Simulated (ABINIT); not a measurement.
Set up this calculation in ABINIT 10.8.3 (patched build), as the native input.

* Task: projected density of states
* Functional: LDA
* Potentials or basis: JTH PAW PBE v2.0
* Cutoff: 599 eV
* k mesh: 7 × 7 × 9
* Occupations: fermi-dirac, width 0.05 eV
* Spin: no spin polarisation
* Hubbard terms: Re d U = 2 eV
* Double counting (usepawu): 1
* k mesh for the DOS: 10 × 10 × 13
* Fine-grid cutoff: 1197.3 eV

Crystal: ReS2.

```
Re S
1.0
     4.11344    0.00000    0.00000
     0.00000    4.11344    0.00000
     0.00000    0.00000    2.94188
Re S
1 2
Direct
  0.00000 0.00000 0.00000
  0.50000 0.00000 0.50000
  0.00000 0.50000 0.50000
```

The cell was built by a generator and needn't be a form met in nature.

These files were run (other wordings do the same):

run.abi

```
ndtset 2

pp_dirpath "./"
pseudos "Re.GGA_PBE-JTH.xml, S.GGA_PBE-JTH.xml"

acell 3*1.0
rprim
     7.7732750301     0.0000000000     0.0000000000
     0.0000000000     7.7732750301     0.0000000000
     0.0000000000     0.0000000000     5.5593474915
ntypat 2
znucl 75 16
natom 3
typat 1 2 2
xcart
     0.0000000000     0.0000000000     0.0000000000
     3.8866375150     0.0000000000     2.7796737458
     0.0000000000     3.8866375150     2.7796737458

ecut 22.0
pawecutdg 44.0

ixc 7

occopt 3
tsmear 0.05 eV

usepawu 1
lpawu 2 -1
upawu 2.0 0.0 eV
jpawu 0.0 0.0 eV

nstep 100

iomode 3
prtwf 0
prteig 0
prtebands 0
enunit 1
prtden1 1

kptopt1 1
ngkpt1 7 7 9
nshiftk1 1
shiftk1 0.0 0.0 0.0
nband1 18
tolvrs1 1.0e-9

iscf2 -3
getden2 1
nband2 22
nbdbuf2 4
tolwfr2 1.0e-10
kptopt2 1
ngkpt2 10 10 13
nshiftk2 1
shiftk2 0.0 0.0 0.0
prtdos2 3
dosdeltae2 0.02 eV
natsph 3
iatsph 1 2 3
```

Potentials or basis: JTH PAW PBE v2.0.

Launch:

```sh
$ abinit run.abi > log 2>&1
```

It gave:

```yaml
Pressure: -7.5 GPa
Band_gap_on_the_k_mesh: none (metal or under the smearing width)
Valence_electrons_inside_the_program's_atomic_spheres: Re 12.03; S 3.54
```

Caveat: the PAW data sets were made with another functional, which shifts forces and pressure a little; U without spin polarisation on a metal has little footing.

Wall time 6 min on 1 thread of Arm Neoverse V2 (shared host), peak memory 0.22 GiB.
